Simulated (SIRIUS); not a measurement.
Runs of SIRIUS 7.10.0 on W2C. Symmetry: Fd-3m, No. 227, cubic system. Conventional cell: a = 7.288 Å, b = 7.288 Å, c = 7.288 Å, α = 90.00°, β = 90.00°, γ = 90.00°. W (site symmetry -3m) is surrounded by 6 W at 2.58 Å. Around C (site symmetry -43m) lie 12 W at 3.02 Å and 4 C at 3.16 Å. The cell was built by a generator and needn't be a form met in nature.

| level | U | form of the Hubbard term | hubbard projectors | start of the occupations | gap on the mesh (eV) | pressure (GPa) |
| --- | --- | --- | --- | --- | --- | --- |
| LDA+U | W d U = 2 eV | simplified (Dudarev) | orthogonalised atomic orbitals | the program's own | none | -8.0 |
| LDA+U | W d U = 6 eV | simplified (Dudarev) | orthogonalised atomic orbitals | the program's own | none | -5.2 |
| LDA | - | - | - | - | none | (b) |
| LDA+U | W d U = 8 eV | simplified (Dudarev) | orthogonalised atomic orbitals | the program's own | none | (a) |
| LDA+U | W d U = 4 eV | simplified (Dudarev) | orthogonalised atomic orbitals | the program's own | none | -6.9 |

Alike in all rows: task single point; potentials or basis PseudoDojo 0.4.1 PBE standard (scalar relativistic); no spin polarisation; cell as given; k mesh 4 × 4 × 4; cutoff (eV) 1127; smearing fermi-dirac 0.05 eV; the mesh is coarse, so values aren't converged.

Task: Fill in the values left out.

Result: (a) -1.7; (b) -8.3.

Caveats: all runs use coarse meshes; the potentials were made for another functional, which shifts forces and pressure; U without spin polarisation on a metal has little footing (some runs); the U is typed as a test and isn't derived for this compound (some runs).

A k mesh can miss the band edges, and the runs leave out spin-orbit coupling on W.

A gap of «none» marks a metal or a gap under the smearing width.

Wall times with 6 atoms in the input: LDA single point, 2.2 min; LDA+U single point (4 runs), 4.6 to 6.5 min each. They ran on one thread of Arm Neoverse V1. This isn't a like-for-like benchmark. The hosts were shared, so the times are rough.
